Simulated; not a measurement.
## Hf₂Pd₂Se₂Br₂O₃ (Cm) at 3 levels of theory

One geometry, relaxed with PBE; plane waves with PAW potentials, scalar-relativistic. No spin polarisation. Gaps are the least over mesh and band path; pressure is positive in compression, and isn't given for hybrids.

```cif
data_structure
_symmetry_space_group_name_H-M 'Cm'
_symmetry_Int_Tables_number 8
_cell_length_a 15.3544
_cell_length_b 3.4194
_cell_length_c 13.2076
_cell_angle_alpha 90.000
_cell_angle_beta 107.626
_cell_angle_gamma 90.000
_cell_volume 660.89
loop_
_atom_site_label
_atom_site_type_symbol
_atom_site_symmetry_multiplicity
_atom_site_Wyckoff_symbol
_atom_site_fract_x
_atom_site_fract_y
_atom_site_fract_z
_atom_site_occupancy
Hf1 Hf 2 a 0.44514 0.50000 0.06144 1
Hf2 Hf 2 a 0.10628 0.50000 0.28309 1
Pd1 Pd 2 a 0.17921 0.00000 0.50964 1
Pd2 Pd 2 a 0.32286 0.00000 0.74307 1
Se1 Se 2 a 0.42232 0.50000 0.84565 1
Se2 Se 2 a 0.28991 0.50000 0.58800 1
Br1 Br 2 a 0.08645 0.50000 0.04520 1
Br2 Br 2 a 0.24604 0.00000 0.28651 1
O1 O 2 a 0.09701 0.50000 0.42127 1
O2 O 2 a 0.38554 0.00000 0.07302 1
O3 O 2 a 0.03094 0.00000 0.22169 1
```

```json
{"level": "PBE", "cutoff (eV)": "420", "k mesh": "8×8×2", "gap (eV)": "0.64", "pressure (GPa)": "0.0"}
{"level": "r2SCAN", "cutoff (eV)": "500", "k mesh": "8×8×2", "gap (eV)": "0.80", "pressure (GPa)": "-1.5"}
{"level": "HSE06", "cutoff (eV)": "420", "k mesh": "6×6×2", "gap (eV)": "1.47", "pressure (GPa)": "-"}
```

Spin-orbit coupling matters for the bands of heavy elements and is left out. The cell holds layers, chains or molecules and no dispersion correction was added, so their binding is poorly described.

The structure comes from a generated guess; another structure or a mixture of phases may lie lower.

Wall-clock times with 11 atoms in the input, where recorded: PBE cell relaxation, 27 s; PBE single point (2 runs), 6.7 to 70 s each; r2SCAN single point, 1.9 min; HSE06 single point, 26 min. They ran on 5 threads of AMD EPYC 9R45 (Zen 5). Launch command: `dft run input.yaml --threads 5 --pin off --max-ram 17920MiB --backend cpu --events-out ev --progress --plain --runs-dir out`. This isn't a like-for-like benchmark. The hosts were shared, and the program was a development build.
